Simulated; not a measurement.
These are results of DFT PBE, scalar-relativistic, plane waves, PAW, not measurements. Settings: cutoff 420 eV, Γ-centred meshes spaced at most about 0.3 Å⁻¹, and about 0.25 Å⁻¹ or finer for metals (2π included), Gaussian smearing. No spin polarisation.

Temperature and zero-point effects are left out.

Question: Order these relaxed structures of Sn2Bi2Te by energy, lowest first, with the energy over the lowest of them.
A.

```
Sn Bi Te
1.0
     5.48434    0.00000    0.00000
    -2.74217    4.74957    0.00000
     0.00000    0.00000    8.88882
Sn Bi Te
2 2 1
Direct
  0.00000 0.00000 0.18629
  0.00000 0.00000 0.81371
  0.33333 0.66667 0.00000
  0.66667 0.33333 0.00000
  0.00000 0.00000 0.50000
```

B.

```
Sn Bi Te
1.0
    -2.20111    2.20111    8.17630
     2.20111   -2.20111    8.17630
     2.20111    2.20111   -8.17630
Sn Bi Te
2 2 1
Direct
  0.75000 0.25000 0.50000
  0.25000 0.75000 0.50000
  0.39913 0.39913 0.00000
  0.60087 0.60087 0.00000
  0.00000 0.00000 0.00000
```

Answer: B (0 meV/atom), A (214 meV/atom). Forms: B I4/mmm; A P6/mmm. Counting Bi or Sn atoms around Te (for each partner element, those within 1.25 times its shortest distance or 1.15 times the sum of covalent radii, where it is the nearest in units of that sum or under 1.3; the shortest distance is added where it exceeds 1.18 times the sum of covalent radii): B has Te 8 from 3.5 Å; A has Te 2. Both come from invented guesses. The lowest form computed isn't among them: it has space group P-3m1 (No. 164), 33.0 Å³/atom and lies 77 meV/atom below the best shown. Even the lowest of the cells shown lies +0.08 eV/atom against the elements.

These runs have no spin–orbit coupling, which can matter for Bi and Te. Cells relaxed within their symmetry can be saddle points. Some structure types and database cells were kept out of the candidates from the start, so a known form may be missing.
